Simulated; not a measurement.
Input

```yaml
crystal:
  lattice:
    - [1.8476383347, 1.06673449, 7.0164134762]
    - [-1.8476383347, 1.06673449, 7.0164134762]
    - [0.0, -2.1334689798, 7.0164134763]
  atoms:
    - { symbol: As, position: [0.7999022461, 0.7999022461, 0.7999022461] }
    - { symbol: As, position: [0.2000977539, 0.2000977539, 0.2000977539] }
hamiltonian:
  xc: rpbe
  pseudopotentials:
    kind: paw
    paw:
      As: "pseudopotentials/As.paw"
basis:
  ecutwfc: 420
  fft_grid_basis: typed
kpoints:
  mp_grid: { grid: [17, 17, 17], shift: [0, 0, 0] }
magnetization:
  spin_polarized: false
scf:
  occupations: { method: fermi_dirac, width: 0.1 }
output:
  stress: true
```

and its output:

```
Engine: dft, x86_64-unknown-linux-gnu
Pseudopotentials: kind: paw
Pseudopotential: As, paw, valence charge 15, recommended cutoff 420 eV (normal) 
Functional definition: RPBE
  parameter kappa = 0.804
  parameter beta = 0.06672455060314922
  exchange = rpbe_x(kappa = kappa, mu = beta*pi^2/3)
  correlation = pbe_c(beta = beta)
Crystal: 2 atoms, lattice volume = 82.974 Å³
Basis set: ecut = 420 eV, 1637 PW (Γ)
Bands: 19, of which v1, the nominal top of the filled ones, is band 15 counted from 1 (14 counted from 0)
Symmetry: 12 space group operations
Space group: R-3m (ITA 166), of the structure as read, at distance tolerance 4.4e-5 Å
k-points: 489 of 4913
Non-local potential: As, projectors of the file, l = 0: 2, l = 1: 2, l = 2: 3, l = 3: 1
PAW form: soft (Blöchl's): semilocal exchange-correlation on the pseudo side does not see the compensation charge
PAW frozen core: As, regenerated for the run's functional, and the local potential with it (the file was generated under x = pbe(κ = 0.804, μ = 0.2195149727645171), c = pbe(β = 0.06672455060314922))
PAW one-centre angular grid: As, 590 points (default); XC on 64 Gauss nodes
Initial density: superposition of atomic densities (neutral atoms: chi_scale 0, normalization atom), corrected by the library's trained network
Initial wavefunctions: pseudopotential atomic-orbital guess
Functional: x = rpbe, c = pbe(β = 0.06672455060314922)
SCF iter   1: F=—  HF=-9724.119400 eV  |F-HF|=—  |Δ(HF+E_count)|=         —  Δρ=1.67e-3  dr2=2.84e-3  ethr=1.77e-3  ⟨swp⟩=5.3  Hψ=43640  notcnv=0
SCF iter   2: F=—  HF=-9724.117825 eV  |F-HF|=—  |Δ(HF+E_count)|=   1.58e-3  Δρ=9.27e-4  dr2=9.11e-4  ethr=9.48e-6  ⟨swp⟩=2.8  Hψ=20766  notcnv=0
SCF iter   3: F=—  HF=-9724.116886 eV  |F-HF|=—  |Δ(HF+E_count)|=   9.39e-4  Δρ=1.67e-4  dr2=2.99e-5  ethr=3.04e-6  ⟨swp⟩=2.0  Hψ=13726  notcnv=0
SCF iter   4: F=—  HF=-9724.116828 eV  |F-HF|=—  |Δ(HF+E_count)|=   5.76e-5  Δρ=8.65e-5  dr2=8.01e-6  ethr=9.98e-8  ⟨swp⟩=2.1  Hψ=16697  notcnv=0
SCF iter   5: F=—  HF=-9724.116823 eV  |F-HF|=—  |Δ(HF+E_count)|=   4.74e-6  Δρ=2.07e-5  dr2=9.30e-7  ethr=2.67e-8  ⟨swp⟩=2.1  Hψ=11788  notcnv=0
SCF iter   6: F=-9724.116824 eV  HF=-9724.116824 eV  |F-HF|=4.34e-8  |Δ(HF+E_count)|=   6.09e-7  Δρ=6.78e-6  dr2=8.83e-8  ethr=3.33e-10  ⟨swp⟩=3.3  Hψ=36570  notcnv=0
SCF 1 converged in 6 iterations: F = -9724.116824 eV  dr2 = 8.83e-8
SCF converged after 6 iterations
Free energy (F): -9724.116824 eV
Harris-Foulkes:  -9724.116824 eV  (|F-HF|=4.34e-8)
Internal energy: -9724.116782 eV  (E = F + TS)
E sigma→0 (E₀):  -9724.116803 eV
Entropy (-TS):   -0.000042 eV (-0.021 meV/atom)
Fermi energy:    3.351762 eV
--- Per-component energies (eV) ---
  E_band       = -674.211671
  E_kinetic    = 202.090834
  E_local      = -6139.364566  (includes V_loc(G=0)·N_el)
  E_nonlocal   = -1344.539302
  E_hartree    = 3146.776847
  E_xc         = -157.110277
  E_vxc        = -155.974123  (∫ρ·V_xc dr)
  E_paw        = -3679.868682  (= ΣΔE_a)
  E_vpaw       = 470.037027  (= ΣTr[D̂ρ^β])
  E_aug_tail   = 0.000016  (compensation charges beyond the density's cutoff)
  E_ewald      = -1751.633343
  E_core_change = -0.468310  (= ΣΔE_core)
  E_smearing   = -0.000042  (= −TS)
  E_closure    = 0.000000  (closes the sum)
  Σ components = -9724.116824   (vs F -9724.116824, Δ=0.00e0)
--- Stress (GPa, compression-positive) ---
       -1.347786      -0.000000      -0.000000
       -0.000000      -1.347786       0.000000
       -0.000000       0.000000      -0.944919
  P = ⅓ Tr σ = -1.2135 GPa (-12.135 kbar)
```

Time and hardware: the RPBE equation of state behind this (2 atoms in its input) took 3.3 s (wall time) on 4 threads (processor not recorded). The program was a development build.
